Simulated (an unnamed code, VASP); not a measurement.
# C (graphene on Cu(111)) in two plane-wave programs, part 2 of 2

Wanted: the spread between two codes on one cell, functional and k mesh. The cell is taken from a series of runs on this material, whose earlier steps may have relaxed, scaled, displaced or heated it; both programs get it as it stands.

VASP 6.6.1 and the unnamed code.

So far: Starting point; VASP: single point, PBE with D3(BJ).

## 3. The unnamed code: single point, PBE with D3(BJ)

Level of this step: the unnamed code beside VASP: Kohn-Sham DFT, plane waves, PBE with D3(BJ) (unnamed code).

The unnamed code runs on its default PAW (the set named soft_2) files.

The same cell, functional, mesh and smearing now go to the unnamed code, which takes its cutoff from its data sets.

Input file input.yaml:

```yaml
crystal:
  lattice:
    - [8.89489, 0.0, 0.0]
    - [1.36845, 4.74043, 0.0]
    - [0.0, 0.0, 24.546]
  atoms:
    - { symbol: C, position: [0.00107, 0.00044, 0.69209] }
    - { symbol: C, position: [0.16747, 0.91732, 0.69208] }
    - { symbol: C, position: [0.00106, 0.50043, 0.6921] }
    - { symbol: C, position: [0.16748, 0.41733, 0.69207] }
    - { symbol: C, position: [0.25107, 0.12537, 0.69211] }
    - { symbol: C, position: [0.41747, 0.0423, 0.69208] }
    - { symbol: C, position: [0.25107, 0.62538, 0.6921] }
    - { symbol: C, position: [0.4175, 0.54229, 0.69208] }
    - { symbol: C, position: [0.50108, 0.25033, 0.69211] }
    - { symbol: C, position: [0.66746, 0.16733, 0.69207] }
    - { symbol: C, position: [0.50106, 0.75033, 0.69211] }
    - { symbol: C, position: [0.66747, 0.66733, 0.69207] }
    - { symbol: C, position: [0.75108, 0.3753, 0.6921] }
    - { symbol: C, position: [0.91747, 0.29243, 0.69206] }
    - { symbol: C, position: [0.75108, 0.87529, 0.6921] }
    - { symbol: C, position: [0.91748, 0.79242, 0.69207] }
kpoints:
  mp_grid: { grid: [2, 4, 1] }
hamiltonian:
  xc: pbe
  dispersion: d3bj
scf:
  occupations: { method: fermi_dirac, width: 0.1 }
output:
  forces: true
  eigenvalues: true
  write_density: true
  write_potential: true
  volumetric_format: npy
```

The run is started by

```console
$ dft run input.yaml --threads 5 --pin off --max-ram 76800MiB --backend cuda --events-out ev --progress --plain --runs-dir out
```

Numbers of over 12 decimals in the logs are rounded to 6 here.

Output:

```text
Engine: dft, x86_64-unknown-linux-gnu
Pseudopotentials: kind: paw
Pseudopotential: C, paw, valence charge 4, recommended cutoff 420 eV (normal), C.paw
Functional definition: PBE
  parameter kappa = 0.804
  parameter beta = 0.066725
  exchange = pbe_x(kappa = kappa, mu = beta*pi^2/3)
  correlation = pbe_c(beta = beta)
concurrent solve slots: 3 of 5 are kept, ahead of what memory takes: no pass of the eigensolver takes more rounds on 3
device memory: the entry about to start is reckoned to put 7.0 GiB on a device that reports 78.6 GiB free
GPU FFT provider: cuFFT
GPU libraries: cuBLAS 13.8.2, cuFFT 12.4.0, cuSOLVER 12.3.4
Crystal: 16 atoms, lattice volume = 1034.997 Å³
Basis set: ecut = 420 eV, 20191 PW (Γ), exchange–correlation on 120×72×360 points (8 copies of the dense FFT grid, shifted against one another)
Bands: 48, of which v1, the nominal top of the filled ones, is band 32 counted from 1 (31 counted from 0)
Symmetry: 1 space group operations
Space group: P1 (ITA 1), of the structure as read, at distance tolerance 1.0e-4 Å
k-points: 6 of 8 (time reversal used)
Non-local potential: C, projectors of the file, l = 0: 2, l = 1: 2, l = 2: 1
PAW form: soft (Blöchl's): semilocal exchange-correlation on the pseudo side does not see the compensation charge
PAW one-centre angular grid: C, 110 points (default); XC on 64 Gauss nodes
Initial density: superposition of atomic densities (neutral atoms: chi_scale 0, normalization atom), corrected by the library's trained network
Initial wavefunctions: pseudopotential atomic-orbital guess
GPU buffer pool allocated for 388800 grid points (all kernels)
GPU transforms: local potential and band sums: pruned to the plane-wave sphere, on 60×36×180
Functional: x = pbe(κ = 0.804, μ = 0.219515), c = pbe(β = 0.066725)
SCF iter   1: F=—  HF=-4016.534241 eV  |F-HF|=—  |Δ(HF+E_count)|=         —  Δρ=1.66e-3  dr2=2.48e-2  ethr=1.77e-3  ⟨swp⟩=18.3  Hψ=2503  notcnv=0  defer=17
preconditioner: auto → Resta (q_TF=auto, 1.716 Å⁻¹)  ε∞=1.5  [insulator: Δε(μ)=1.483 eV  Ē_g=13.756 eV  σ=0.100 eV  W_gap=1.00  n_scr=100 (ndim 8)  ℏωp=9.2 eV  f_vac=0.816  D(μ)=0.01/eV (n_scr^D=0)  ε∞_Penn≈1.5  vacuum switching on, ρ_ref=1.4e-2 e/Å³]
SCF iter   2: F=—  HF=-4016.529212 eV  |F-HF|=—  |Δ(HF+E_count)|=   5.03e-3  Δρ=7.59e-4  dr2=3.76e-3  ethr=3.87e-5  ⟨swp⟩=2.5  Hψ=520  notcnv=0  defer=28
SCF iter   3: F=—  HF=-4016.530509 eV  |F-HF|=—  |Δ(HF+E_count)|=   1.30e-3  Δρ=1.17e-4  dr2=4.55e-5  ethr=5.88e-6  ⟨swp⟩=2.2  Hψ=481  notcnv=0  defer=28
SCF iter   4: F=—  HF=-4016.531248 eV  |F-HF|=—  |Δ(HF+E_count)|=   7.39e-4  Δρ=8.97e-6  dr2=8.64e-7  ethr=7.11e-8  ⟨swp⟩=2.5  Hψ=530  notcnv=0  defer=42
SCF iter   5: F=—  HF=-4016.531250 eV  |F-HF|=—  |Δ(HF+E_count)|=   1.86e-6  Δρ=4.97e-6  dr2=5.38e-7  ethr=1.35e-9  ⟨swp⟩=2.0  Hψ=448  notcnv=0  defer=42
SCF iter   6: F=-4016.531250 eV  HF=-4016.531250 eV  |F-HF|=4.55e-9  |Δ(HF+E_count)|=   9.80e-8  Δρ=1.33e-6  dr2=3.14e-8  ethr=1.56e-10  ⟨swp⟩=30.7  Hψ=3059  notcnv=0
SCF 1 converged in 6 iterations: F = -4016.531250 eV  dr2 = 3.14e-8
  greatest PAW one-centre occupation: 0.672 electrons in one spin orbital (limit 2), on the C atom at site 13 (counted from 0), in its partial waves of l = 0
WARN: The output density's exchange-correlation potential varies sharply where the density is thin. Do not read a vacuum level from v_tot or v_xc, or from such a field of the output density. On a cell that repeats whose density bears no net charge and no dipole along the vacuum's axis use v_es (v_loc + v_h of the components); under efield.dipole_correction with no amplitude use v_es + v_field, which holds any externa [...]
SCF converged after 6 iterations
Free energy (F): -4016.531250 eV
Harris-Foulkes:  -4016.531250 eV  (|F-HF|=4.55e-9)
Internal energy: -4016.530736 eV  (E = F + TS)
E sigma→0 (E₀):  -4016.530993 eV
Entropy (-TS):   -0.000513 eV (-0.032 meV/atom)
Fermi energy:    -2.722080 eV
--- Per-component energies (eV) ---
  E_band       = -758.839806
  E_kinetic    = 1452.477469
  E_local      = -32860.484722  (includes V_loc(G=0)·N_el)
  E_nonlocal   = 436.463452
  E_hartree    = 15635.583642
  E_xc         = -767.232244
  E_vxc        = -949.755932  (∫ρ·V_xc dr)
  E_paw        = -1589.388154  (= ΣΔE_a)
  E_vpaw       = -108.716565  (= ΣTr[D̂ρ^β])
  E_aug_tail   = 0.000119  (compensation charges beyond the density's cutoff)
  E_ewald      = 13677.466744
  E_disp       = -1.417042  (pairwise vdW)
  E_smearing   = -0.000513  (= −TS)
  E_closure    = -0.000000  (closes the sum)
  Σ components = -4016.531250   (vs F -4016.531250, Δ=0.00e0)
--- Forces (eV/Å), atoms counted from 1 ---
  atom   1  C     -0.00164670    -0.01702823    -0.00907566
  atom   2  C      0.00554104     0.02455473     0.00854083
  atom   3  C      0.00721943    -0.01432986    -0.01371813
  atom   4  C     -0.00165065     0.02171204     0.01318252
  atom   5  C     -0.00271669    -0.02000630    -0.01310852
  atom   6  C      0.00280599     0.01906872     0.01293063
  atom   7  C      0.00215386    -0.02525666    -0.00941816
  atom   8  C     -0.01214361     0.02078396     0.01158818
  atom   9  C     -0.00669111    -0.01581891    -0.01360301
  atom  10  C      0.01020337    -0.00023210     0.01370656
  atom  11  C      0.00708467    -0.01232714    -0.01322582
  atom  12  C      0.00102630     0.00199156     0.01409823
  atom  13  C     -0.00557528     0.00342661    -0.01421701
  atom  14  C     -0.00023507     0.00186233     0.01434269
  atom  15  C     -0.00180354     0.00623004    -0.01288603
  atom  16  C     -0.00357058     0.00536896     0.01065980
  max |Σ_I F_I| component: 2.03e-4 eV/Å
--- Band table (eV; the first three rows and the last of 6) ---
  k-point 0: bands = [... 28 lower, -5.2815, -5.2760, -5.2754, -5.0546, -1.0543, -0.4734, -0.4713, -0.4624, ... 12 higher]
  k-point 1: bands = [... 28 lower, -6.3951, -4.8872, -4.8723, -4.0912, -1.4734, -0.9767, -0.8141, 0.9609, ... 12 higher]
  k-point 2: bands = [... 28 lower, -6.4722, -6.4720, -4.3690, -4.3679, -1.0954, -1.0939, 1.3172, 1.3174, ... 12 higher]
  k-point 5: bands = [... 28 lower, -6.4692, -6.4683, -4.3729, -4.3727, -1.0877, -1.0876, 1.3072, 1.3084, ... 12 higher]
```

Wall time 2.8 s (1 × NVIDIA H100 80GB HBM3 with 5 threads of AMD EPYC 7R13 (Zen 3), shared host); peak memory 1.1 GiB.

In the SCF lines HF is the Harris–Foulkes energy and dr2 the Hartree energy of the density residual, in eV; the loop may stop once dr2 is under the threshold and the program's other checks hold. Hψ counts applications of the Hamiltonian.

## 4. Comparison

Known differences besides the potentials themselves: the cutoff is 420 eV in the unnamed code and 520 eV in VASP. Total energies have different zeros and are not compared.

Both answers:

```tsv
quantity	unnamed code	VASP	difference
gap on the k mesh (eV)	1.482	1.481	0.000
```

A gap on the mesh is an upper bound, since the band edges may lie between its points. Where the cell holds vacuum, a pressure given here is an average over it and none of the material.

## 5. Outcome

| Quantity | Value |
| --- | --- |
| difference in gap on the k mesh (single point, PBE with D3(BJ)) | 4.8e-4 eV |

What this shows: The difference in gap on the k mesh is 4.8e-4 eV (single point, PBE with D3(BJ)), within the 0.08 eV picked in this series as the mark of a large difference. Such differences can come from data sets, numerical settings and the points named under the comparisons, not from the functional's error against experiment.

[Lines on the potential files, build, host, timing and source positions are cut from VASP's logs without a mark.]

[Logs are printed without paths, hosts, clocks, repeated set-up lines and the standing remarks that a program may print on its own settings, such as how far it seeks lower states.]

[Hosts, paths, dates, database ids (printed as entryN), source tags and the programs' standing remarks are cut or masked in the printed files.]

[VASP runs that did not converge can be left out without a line of their own.]
